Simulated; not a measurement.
Level of theory: DFT PBE, scalar-relativistic, plane waves, PAW, and for the lanthanide a 4f-in-core norm-conserving potential. Settings: cutoff 690 eV, Γ-centred meshes spaced at most about 0.3 Å⁻¹, and about 0.25 Å⁻¹ or finer for metals (2π included), Gaussian smearing. No spin polarisation.

Each guess is relaxed in cell and atoms at zero pressure, on a coarse mesh first where it starts far from rest and then on a converged one. The steps can't lower the symmetry of the start, but it can rise. Energies are static (0 K, no zero-point motion).

Two unrelaxed guesses for SmHg₃O:

A.

```cif
data_structure
_symmetry_space_group_name_H-M 'Pm-3m'
_symmetry_Int_Tables_number 221
_cell_length_a 4.8713
_cell_length_b 4.8713
_cell_length_c 4.8713
_cell_angle_alpha 90.000
_cell_angle_beta 90.000
_cell_angle_gamma 90.000
_cell_volume 115.60
loop_
_atom_site_label
_atom_site_type_symbol
_atom_site_symmetry_multiplicity
_atom_site_Wyckoff_symbol
_atom_site_fract_x
_atom_site_fract_y
_atom_site_fract_z
_atom_site_occupancy
Sm1 Sm 1 a 0.00000 0.00000 0.00000 1
Hg1 Hg 3 c 0.50000 0.50000 0.00000 1
O1 O 1 b 0.50000 0.50000 0.50000 1
```

B.

```cif
data_structure
_symmetry_space_group_name_H-M 'P4/mmm'
_symmetry_Int_Tables_number 123
_cell_length_a 4.1557
_cell_length_b 4.1557
_cell_length_c 7.6490
_cell_angle_alpha 90.000
_cell_angle_beta 90.000
_cell_angle_gamma 90.000
_cell_volume 132.10
loop_
_atom_site_label
_atom_site_type_symbol
_atom_site_symmetry_multiplicity
_atom_site_Wyckoff_symbol
_atom_site_fract_x
_atom_site_fract_y
_atom_site_fract_z
_atom_site_occupancy
Sm1 Sm 1 d 0.50000 0.50000 0.50000 1
Hg1 Hg 1 b 0.00000 0.00000 0.50000 1
Hg2 Hg 2 g 0.00000 0.00000 0.16995 1
O1 O 1 a 0.00000 0.00000 0.00000 1
```

**Question.** Where do they end, and which end is lower?

**Answer.** A ends lower, by 72 meV/atom. A: Pm-3m at 23.1 Å³/atom → Pm-3m (antiperovskite type) at 23.4 Å³/atom; B: P4/mmm at 26.4 Å³/atom → P4/mmm at 35.5 Å³/atom. Counting Hg or Sm atoms around O (for each partner element, those within 1.25 times its shortest distance or 1.15 times the sum of covalent radii, where it is the nearest in units of that sum or under 1.3; the shortest distance is added where it is long for a bond), the end of A has O 6 from 2.4 Å and the end of B has O 2. End of A. Conventional cell: a = 4.892 Å. Sm is surrounded by 12 Hg at 3.46 Å; Hg has 2 O at 2.45 Å, 4 Sm at 3.46 Å and 8 Hg at 3.46 Å; O has 6 Hg at 2.45 Å. End of B. Conventional cell: a = 4.346 Å, c = 9.388 Å. Around Sm lie 4 Hg at 3.07 Å, 8 Hg at 4.08 Å and 4 Sm at 4.35 Å; Hg on a site of symmetry 4/mmm is surrounded by 2 Hg at 2.68 Å and 4 Sm at 3.07 Å; O is surrounded by 2 Hg at 2.01 Å; 1 more site not described.

Ends held by symmetry can be saddle points. Neither end is the lowest form computed: that has space group P6mm (No. 183) and lies 0.69 eV/atom below the better end. Even the lowest of the cells shown lies +0.06 eV/atom against the elements. These runs have no spin–orbit coupling, which can matter for Hg. Some types were kept out of the candidates beforehand, so the set may lack a known form.

The lanthanide is trivalent by construction, without f bands, f moments or other valences. The reference runs of the other elements, and any phases without the lanthanide, used 420 eV, which shifts energies against them by under 10 meV/atom. The lanthanide's reference is the lowest of its hcp, dhcp and fcc cells.
